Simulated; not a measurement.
# Which functional gives which lattice for ZrS?

Starting cell:

```xyz
2
Lattice="0.0000 2.6250 2.6250 2.6250 0.0000 2.6250 2.6250 2.6250 0.0000" Properties=species:S:1:pos:R:3 pbc="T T T"
Zr    2.6250    2.6250    2.6250
S     0.0000    0.0000    0.0000
```

Plane waves and PAW, scalar-relativistic (no spin–orbit coupling), 8×8×8 k-mesh. No spin polarisation. In the setting of the table the starting cell (space group Fm-3m) has 3.712 × 3.712 × 3.712 Å, angles 60.0 / 60.0 / 60.0°. Each functional was followed to zero pressure by scaling the cell, shape and atoms held, then fitted over four more volumes within ±4 % of it.

**Question.** What cell, stiffness and gap does each give?

**Answer.** 
```csv
functional,V0 (Å³/atom),cell,B0 (GPa),B′ from the pressures,gap on the mesh,cutoff (eV)
r2SCAN + rVV10,17.66,"3.683 × 3.683 × 3.683 Å, angles 60.0 / 60.0 / 60.0°",145,4.4,zero (metallic on this mesh),500
PBE + D3(BJ),17.23,"3.653 × 3.653 × 3.653 Å, angles 60.0 / 60.0 / 60.0°",146,4.5,zero (metallic on this mesh),420
revPBE + D4,17.31,"3.658 × 3.658 × 3.658 Å, angles 60.0 / 60.0 / 60.0°",143,4.5,zero (metallic on this mesh),420
PBEsol + D3(BJ),16.67,"3.612 × 3.612 × 3.612 Å, angles 60.0 / 60.0 / 60.0°",161,4.4,zero (metallic on this mesh),420
r2SCAN + D4,17.67,"3.684 × 3.684 × 3.684 Å, angles 60.0 / 60.0 / 60.0°",143,4.4,zero (metallic on this mesh),500
```

The volumes span 6.0 %, from PBEsol + D3(BJ) to r2SCAN + D4. The stiffness doesn't follow the volume steadily: stiffest PBEsol + D3(BJ) (161 GPa at 16.67 Å³/atom), softest revPBE + D4 (143 GPa at 17.31 Å³/atom) and r2SCAN + D4 (143 GPa at 17.67 Å³/atom), yet r2SCAN + rVV10 is stiffer than revPBE + D4 in a larger cell (145 against 143 GPa).

Caveats: the cell was built on a prototype listed for this compound, which may not be its ambient form.

Points behind the fit for PBE + D3(BJ):

| V (Å³/atom) | E − Emin (meV/atom) | P (GPa) |
| --- | --- | --- |
| 16.541 | 13.53 | 6.52 |
| 16.886 | 3.26 | 3.08 |
| 17.231 | 0.00 | 0.00 |
| 17.575 | 3.02 | -2.76 |
| 17.920 | 11.68 | -5.24 |

Cost: 30 of the runs behind this (inputs of 2 atoms) took 0.41 to 1.2 s of wall time each (median 0.52 s), on 4 threads of Arm Neoverse V2. Launch command: `dft run input.yaml --threads 4 --pin off --max-ram 8192MiB --backend cpu --events-out ev --progress --plain --runs-dir out`. The hosts were shared, and the program was a development build.
